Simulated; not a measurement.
**Cs₂SeBr₆: settings compared**

Input:

```yaml
crystal:
  lattice:
    - [0.0, 5.368964, 5.368964]
    - [5.368964, 0.0, 5.368964]
    - [5.368964, 5.368964, 0.0]
  atoms:
    - { symbol: Se, position: [0.0, 0.0, 0.0] }
    - { symbol: Cs, position: [0.25, 0.25, 0.25] }
    - { symbol: Cs, position: [0.75, 0.75, 0.75] }
    - { symbol: Br, position: [0.76, 0.24, 0.24] }
    - { symbol: Br, position: [0.24, 0.76, 0.24] }
    - { symbol: Br, position: [0.24, 0.76, 0.76] }
    - { symbol: Br, position: [0.76, 0.24, 0.76] }
    - { symbol: Br, position: [0.24, 0.24, 0.76] }
    - { symbol: Br, position: [0.76, 0.76, 0.24] }
  symmetry: { tolerance: 0.0003 }
kpoints:
  mp_grid: { grid: [3, 3, 3], shift: [0, 0, 0] }
magnetization:
  spin_polarized: false
scf:
  occupations: { method: fermi_dirac }
hamiltonian:
  pseudopotentials: { kind: paw }
  xc: pbe
total_charge: -2
basis:
  ecutwfc: 420
output:
  forces: true
  stress: true
  eigenvalues: true
```

Run with:

```bash
dft run input.yaml --threads 1 --pin off --max-ram 2560MiB --backend cpu --events-out ev --progress --plain --runs-dir out
```

Origin of the cell: a known structure type with other elements, at an estimated volume, so it need not be a known compound.

The smearing width isn't typed, so it takes its default of 0.1 eV.

Output of this run (shortened):

```
SCF iter   1: F=—  HF=-33508.695251 eV  Δρ=2.69e-2  dr2=5.17e0
SCF iter   2: F=—  HF=-33507.236259 eV  Δρ=1.34e-2  dr2=7.93e-1  defer=1
SCF iter   3: F=—  HF=-33507.128188 eV  Δρ=7.02e-3  dr2=6.17e-1  defer=1
SCF iter   4: F=—  HF=-33507.027543 eV  Δρ=4.49e-3  dr2=1.58e-1  defer=1
SCF iter   5: F=—  HF=-33506.990106 eV  Δρ=1.48e-3  dr2=1.76e-2  defer=1
SCF iter   6: F=—  HF=-33506.986327 eV  Δρ=5.16e-4  dr2=1.53e-3  defer=1
SCF iter   7: F=—  HF=-33506.986029 eV  Δρ=1.28e-4  dr2=7.90e-5  defer=1
SCF iter   8: F=—  HF=-33506.985952 eV  Δρ=3.60e-5  dr2=7.36e-6  defer=1
SCF iter   9: F=—  HF=-33506.985955 eV  Δρ=9.62e-6  dr2=3.77e-7  defer=1
SCF iter  10: F=-33506.985956 eV  HF=-33506.985956 eV  Δρ=2.34e-6  dr2=2.16e-8
SCF 1 converged in 10 iterations: F = -33506.985956 eV  dr2 = 2.16e-8
SCF converged after 10 iterations
Free energy (F): -33506.985956 eV
Harris-Foulkes:  -33506.985956 eV  (|F-HF|=3.30e-8)
Internal energy: -33506.825016 eV  (E = F + TS)
E sigma→0 (E₀):  -33506.905486 eV
Entropy (-TS):   -0.160939 eV (-17.882 meV/atom)
Fermi energy:    6.465680 eV
--- Per-component energies (eV) ---
  E_band       = -616.875631
  E_kinetic    = 1233.130042
  E_local      = -5557.920248  (includes V_loc(G=0)·N_el)
  E_nonlocal   = -106.463153
  E_hartree    = 2353.429580
  E_xc         = -2060.258571
  E_vxc        = -998.742371  (∫ρ·V_xc dr)
  E_paw        = -25525.869880  (= ΣΔE_a)
  E_vpaw       = 106.257242  (= ΣTr[D̂ρ^β])
  E_aug_tail   = -0.000603  (compensation charges beyond the density's cutoff)
  E_ewald      = -3842.872183
  E_smearing   = -0.160939  (= −TS)
  E_deformation_potential = -20.878178  (in the stress; not in F)
  Σ components = -33506.985956   (vs F -33506.985956, Δ=0.00e0)
--- Forces (eV/Å), atoms counted from 1 ---
  atom   1  Se     0.000000    -0.000000    -0.000000
  atom   2  Cs     0.000000    -0.000000     0.000000
[… 2 lines left out …]
  atom   5  Br     0.000000     1.924675    -0.000000
  atom   6  Br    -1.924675     0.000000    -0.000000
  atom   7  Br     0.000000    -1.924675     0.000000
  atom   8  Br     0.000000     0.000000     1.924675
  atom   9  Br    -0.000000     0.000000    -1.924675
  max |Σ_I F_I| component: 2.22e-16 eV/Å
--- Stress (GPa, compression-positive) ---
        4.041573      -0.000000      -0.000000
       -0.000000       4.041573       0.000000
       -0.000000      -0.000000       4.041573
  P = ⅓ Tr σ = 4.0416 GPa (40.416 kbar)
```

The same input was run again with these changes:

1. `accuracy` default → low
2. `scf.initial_density.chi_scale` default → 0.3; `scf.algorithm` default → direct_min
3. `scf.eigensolver.kind` default → davidson; `hamiltonian.xc` pbe → rpbe
4. `basis.ecutrho_ratio` default → 2; `scf.max_iter` default → 75

```
 run        end  SCF iterations  P (GPa)  max force component (eV/Å)  moment (μB)  ΔE(σ→0) (meV/atom)
base  converged              10        –                       1.925            –                   0
   1  converged              10        –                       1.925            –                0.00
   2  converged               9        –                       1.925            –                0.00
   3  converged              10        –                       2.013            –                   –
   4  converged              10        –                       1.927            –               -1.00
```

Energies are compared only where functional, datasets, charge and starting cell are the same.

Caveats of the base run: charged cell with a uniform background, whose pressure depends on convention; the k mesh is coarse if the cell is a metal.

Run 3: forces of this functional can be a tenth off on datasets made under PBE.
Run 4: the cutoff lies below the datasets' advice.

Time of the base run: 5.8 s on 1 thread of Arm Neoverse V2, with other jobs on the host, peak memory 0.54 GiB, from the program's own first density.
